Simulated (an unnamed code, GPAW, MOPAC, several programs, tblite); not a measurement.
## What each method gives for GaBi (honeycomb monolayer)

A free-standing honeycomb monolayer of GaBi, relaxed with r2SCAN in the unnamed code, was computed with several methods. In-plane lattice: a = 4.460 Å, b = 4.460 Å, γ = 120.0°; thickness between the outer nuclei 0.77 Å. Ga is surrounded by 3 Bi at 2.69 Å; Bi is surrounded by 3 Ga at 2.69 Å. The structure was generated, not taken from experiment, and needn't be the ground state; spin polarisation is off.

```yaml
crystal:
  lattice:
    - [4.45970, 0.00000, 0.00000]
    - [-2.22985, 3.86222, 0.00000]
    - [0.00000, 0.00000, 24.60000]
  atoms:
    - { symbol: Ga, position: [0.33333, 0.66667, 0.31775] }
    - { symbol: Bi, position: [0.66667, 0.33333, 0.34892] }
```
The sheet repeats along a and b alone.

Gaps and times are for a single point on this cell. Times are rough, from shared hosts (Arm Neoverse V1), and each method has its own mesh and cell size. PM6 (MOPAC): levels, charges or heat of formation failed a check of plausibility, so no values are given. PM6 (MOPAC), PM7 (MOPAC), GFN1-xTB (tblite), GFN2-xTB (tblite) treat a cluster of cells at its zone centre, which samples few k points: where these miss a band edge, the gap comes out too large for that reason alone. Gaps from k meshes are read at a limited set of points (mesh, symmetry points, PBE's band edges), so each method's own least gap may be somewhat smaller. xTB and the PM methods were fitted mostly to molecules, and can miss a solid's gap by electronvolts. Minimal bases can be far off for gaps. GLLB-SC's gap includes the derivative discontinuity. d marks a direct gap, i an indirect one (no mark: not told apart), a dash a value that wasn't computed or didn't pass its checks.

```json
{"method": "PM6 (MOPAC)", "kind": "semi-empirical", "gap (eV)": "–", "atoms computed": "18"}
{"method": "GFN1-xTB (tblite)", "kind": "tight binding", "gap (eV)": "0.65", "atoms computed": "18"}
{"method": "GFN2-xTB (tblite)", "kind": "tight binding", "gap (eV)": "1.10", "atoms computed": "18"}
{"method": "PM7 (MOPAC)", "kind": "semi-empirical", "gap (eV)": "2.82", "atoms computed": "18"}
{"method": "light PBE (260 eV and a coarse mesh)", "kind": "light plane-wave", "gap (eV)": "0.11 d", "atoms computed": "2", "processor time": "4.3 s"}
{"method": "PBE/single zeta (GPAW)", "kind": "small basis", "gap (eV)": "0.18 i", "atoms computed": "2"}
{"method": "PBE", "kind": "semilocal", "gap (eV)": "0.16 d", "atoms computed": "2", "processor time": "8.9 s"}
{"method": "r2SCAN", "kind": "semilocal", "gap (eV)": "0.44 d", "atoms computed": "2", "processor time": "26 s"}
{"method": "GLLB-SC (GPAW)", "kind": "model potential", "gap (eV)": "0.44", "atoms computed": "2"}
```

Against r2SCAN (0.44 eV) and with closed or daggered gaps left aside, the nearest gap at the points sampled is that of GLLB-SC (GPAW) (0.00 eV) and the farthest that of PM7 (MOPAC) (+2.38 eV). r2SCAN is only a yardstick of convenience: semilocal gaps usually lie below measured ones, which GLLB-SC and hybrids aim to mend.

Spin-orbit coupling is left out; in compounds of Pb, Bi, Tl or Hg it can lower a gap by up to about 1 eV, split its edges or invert the bands.
